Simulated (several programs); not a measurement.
What each method gives for In₃GaN₄ (ordering on zincblende)

An ordered 8-atom cell of In₃GaN₄ on the zincblende lattice (Amm2), relaxed with r2SCAN in the unnamed code, was computed with several methods. It is orthorhombic, Amm2 (No. 38); a = 3.442 Å, b = 6.898 Å, c = 9.770 Å in the conventional setting, 14.50 Å³ an atom. Ga has 4 N at 1.97–2.04 Å; In has 4 N at 2.12–2.20 Å; In has 4 N at 2.11–2.16 Å; N has 2 Ga at 2.04 Å and 2 In at 2.20 Å; N has 1 Ga at 1.97 Å and 3 In at 2.16 Å; N has 4 In at 2.11–2.12 Å. These are computed values for a spin-unpolarised cell that may be hypothetical; none is a measurement.

```cif
data_structure
_symmetry_space_group_name_H-M 'P 1'
_symmetry_Int_Tables_number 1
_cell_length_a 3.4417
_cell_length_b 5.9800
_cell_length_c 5.9800
_cell_angle_alpha 70.447
_cell_angle_beta 90.000
_cell_angle_gamma 90.000
_cell_volume 115.98
loop_
_atom_site_label
_atom_site_type_symbol
_atom_site_fract_x
_atom_site_fract_y
_atom_site_fract_z
_atom_site_occupancy
Ga1 Ga 0.00000 0.99856 0.99856 1
In1 In 0.50000 0.00040 0.49993 1
In2 In 0.50000 0.49993 0.00040 1
In3 In 0.00000 0.49937 0.49937 1
N1 N 0.50000 0.11081 0.11081 1
N2 N 0.00000 0.11733 0.64855 1
N3 N 0.00000 0.64855 0.11733 1
N4 N 0.50000 0.62506 0.62506 1
```

Gaps and times are for a single point on this cell; volume and bulk modulus come from each method's own relaxation or energy curve at fixed shape, which is too stiff where a cell has free coordinates or axes. Times are rough, from shared hosts (Arm Neoverse V2; Intel Xeon Platinum 8259CL CPU @ 2.50GHz), and each method has its own mesh and cell size. A dagger marks a closed or tiny gap in a crystal that DFT finds insulating: a failure of the method or a wrong SCF state. A double dagger marks a value from a curve with shape and coordinates held. PM6 (MOPAC), PM7 (MOPAC), GFN2-xTB (tblite) treat a cluster of cells at its zone centre, which samples few k points: where these miss a band edge, the gap comes out too large for that reason alone. Gaps from k meshes are read at a limited set of points (mesh, symmetry points, PBE's band edges), so each method's own least gap may be somewhat smaller. xTB and the PM methods were fitted mostly to molecules, and can miss a solid's gap by electronvolts. Minimal bases can be far off for gaps. Times of the plane-wave rungs are withheld (a dash), since they come from other jobs, hosts and meshes; the meshes of hybrids and Hartree-Fock don't converge their gaps to the digits shown. d marks a direct gap, i an indirect one (no mark: not told apart), a dash a value that wasn't computed or didn't pass its checks.

| method | kind | gap (eV) | own volume (Å³/atom) | bulk modulus (GPa) | atoms computed | processor time |
| --- | --- | --- | --- | --- | --- | --- |
| light PBE (260 eV, its own mesh) | light plane-wave | 0 | – | – | 8 | 3.4 s |
| PM7 (MOPAC) | semi-empirical | 7.06 | – | – | cluster | – |
| PM6 (MOPAC) | semi-empirical | 6.61 | – | – | cluster | – |
| GFN2-xTB (tblite) | tight binding | 0.61 | – | – | cluster | – |
| PBE | semilocal | 0 | 14.96 | 131‡ | 8 | – |
| PBE/SZV (CP2K) | small basis | 0.01† | 15.58‡ | 123‡ | 8 | – |
| r2SCAN | semilocal | 0.14 d | 14.50 | 150‡ | 8 | – |
| PBE/DZVP (CP2K) | small basis | 0.00† | 15.17‡ | 130‡ | 8 | – |
| PBE+SOC | semilocal | 0 | – | – | 8 | – |
| HSE06 | hybrid | 0.82 d | – | – | 8 | – |

Against HSE06 (0.82 eV) and with closed or daggered gaps left aside, the nearest gap at the points sampled is that of GFN2-xTB (tblite) (-0.21 eV) and the farthest that of PM7 (MOPAC) (+6.23 eV). HSE06 is only a yardstick of convenience, and nearness to it can be luck.

Volumes against r2SCAN's: PBE +3.2 %.

Runs without a result: GFN1-xTB (tblite) (single point).

With PBE the bands overlap or touch, or nearly. Semilocal functionals can close a real gap, so this doesn't show a metal; small gaps of other methods may in turn close between the points read or with spin-orbit coupling, and the solid may be a semimetal.

Only the rows marked +SOC include spin-orbit coupling.
